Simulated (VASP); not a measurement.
A run of VASP 6.6.1 is set up as follows.

The input INCAR:

```
PREC = Accurate ; ENCUT = 520
EDIFF = 1E-6 ; ISMEAR = 0
SIGMA = 0.03 ; LREAL = False
LASPH = True ; NELM = 120
ALGO = Fast ; ISIF = 2
LWAVE = False ; LCHARG = False
LDIPOL = True ; IDIPOL = 3
DIPOL = 0.5 0.5 0.500 ; GGA = PE
IBRION = 2 ; NSW = 90
EDIFFG = -0.01 ; KPAR = 2
```

KPOINTS

```
Automatic mesh
0
Gamma
  7 7 1
```

The input POSCAR:

```
Mg2Si
1.0
    4.4967607000      0.0000000000      0.0000000000
   -2.2483804000      3.8943090000      0.0000000000
    0.0000000000      0.0000000000     23.1789060600
Mg Si
6 3
Direct
    0.0000000000      0.0000000000      0.3019987200
    0.3333330000      0.6666670000      0.3811992300
    0.6666670000      0.3333330000      0.4603997400
    0.0000000000      0.0000000000      0.5396002600
    0.3333330000      0.6666670000      0.6188007700
    0.6666670000      0.3333330000      0.6980012800
    0.6666670000      0.3333330000      0.3415968100
    0.3333330000      0.6666670000      0.5000021700
    0.0000000000      0.0000000000      0.6584031900
```

Potentials or basis: VASP PAW PBE potentials, release 64 (Mg, Si).

Launch:

```sh
$ cat potpaw_PBE.64/Mg/POTCAR potpaw_PBE.64/Si/POTCAR > POTCAR
$ mpirun -np 2 vasp_std > vasp.out
```

(1) Predict the energy gained by relaxing.

(2) Estimate the band gap on the k mesh.

## Answers

(1) 15.1 meV/atom.

(2) 0.61 eV, indirect (least direct gap 1.32 eV).

The PBE relaxation behind this (9 atoms in its input) took 4.4 min (wall time) on 2 MPI ranks of Intel Xeon Platinum 8559C (Emerald Rapids). The host was shared, so the time is rough.
